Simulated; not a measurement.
This run works on a generated trial structure, not on a known crystal.

Input and command of a plane-wave DFT calculation:

```yaml
crystal:
  lattice:
    - [6.2725758397, -1.8964028636, -0.1269488152]
    - [6.2725758397, 1.8964028636, -0.1269488152]
    - [-2.7634292487, 0.0, 5.4136591247]
  atoms:
    - { symbol: Nb, position: [0.0046045495, 0.0046045495, 0.0380407072] }
    - { symbol: S, position: [0.9863745102, 0.9863745102, 0.3687139264] }
    - { symbol: S, position: [0.6131202459, 0.6131202459, 0.0367144271] }
    - { symbol: F, position: [0.8491637445, 0.8491637445, 0.7743399393] }
basis:
  ecutwfc: 420
kpoints:
  mp_grid: { grid: [8, 8, 6] }
hamiltonian:
  xc: pbe
scf:
  occupations: { method: gaussian, width: 0.02 }
output:
  forces: true
  stress: true
  eigenvalues: true
relax:
  adjacent_minimum: "off"
  f_tol: 0.01
  max_steps: 30
  cell: { stress_tol: 0.1, fix: [volume] }
```

```bash
dft run input.yaml --threads 1 --pin off --max-ram 2560MiB --backend cpu --events-out ev --progress --plain --runs-dir out
```

Processor: Arm Neoverse V1, 1 thread, on a host shared with other jobs.

Problem. How long does it run, and how much memory does it take?

Solution. About 2.3 min, peak memory 0.56 GiB. It solves 20 bands at 114 k points (after reduction by symmetry) with about 2477 plane waves, in 35 SCF iterations over 5 ionic steps.
